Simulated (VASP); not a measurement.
A run of VASP 6.6.1:

File INCAR:

```
SYSTEM = Si2HC2
PREC     = Accurate       ! precision mode
ENCUT    = 450            ! plane-wave cutoff, eV
EDIFF    = 1E-7           ! SCF threshold, eV
ISMEAR   = 0              ! smearing method
SIGMA    = 0.05           ! smearing width, eV
LREAL    = .False.        ! projectors in reciprocal space
LASPH    = .True.         ! aspherical terms in the spheres
NELM     = 100            ! most SCF steps
ALGO     = Normal         ! electronic algorithm
ISIF     = 2              ! what is computed and relaxed
LWAVE    = .False.        ! write WAVECAR
LCHARG   = .True.         ! write CHGCAR
GGA      = PS             ! functional
LELF     = .True.         ! ELF
LVHAR    = .True.       
LVACPOTAV= .True.
```

The input KPOINTS:

```
regular mesh
0
Gamma
  8 8 1
  0 0 0
```

File POSCAR:

```
Si2HC2
1.0
    3.0800000000      0.0000000000      0.0000000000
   -1.5400000000      2.6673580000      0.0000000000
    0.0000000000      0.0000000000     23.7900000000
C Si H
4 4 2
Direct
    1.0000000000      1.0000000000      0.3207920000
    0.3333330000      0.6666670000      0.4250820000
    0.6666670000      0.3333330000      0.5313270000
    0.3333330000      0.6666670000      0.6370710000
    0.3333330000      0.6666670000      0.3457160000
    0.6666670000      0.3333330000      0.4517000000
    0.3333330000      0.6666670000      0.5576380000
    0.0000000000      0.0000000000      0.6629990000
    0.0000000000      0.0000000000      0.7233675872
    0.0000000000      0.0000000000      0.2741110000
```

Potentials or basis: VASP PAW PBE potentials, release 64 (C, Si, H).

Command:

```sh
$ cat potpaw_PBE.64/C/POTCAR potpaw_PBE.64/Si/POTCAR potpaw_PBE.64/H/POTCAR > POTCAR
$ mpirun -np 1 vasp_std > vasp.out
```

Hardware: 1 thread of AMD EPYC 7R13 Processor (Zen 3), on a shared host.

Problem. Estimate the wall time of this run.

Solution. Run time: 92 s on 1 thread of AMD EPYC 7R13 Processor (Zen 3), on a shared host, peak memory 0.27 GiB. Counts: scf iterations 27, k points 10.
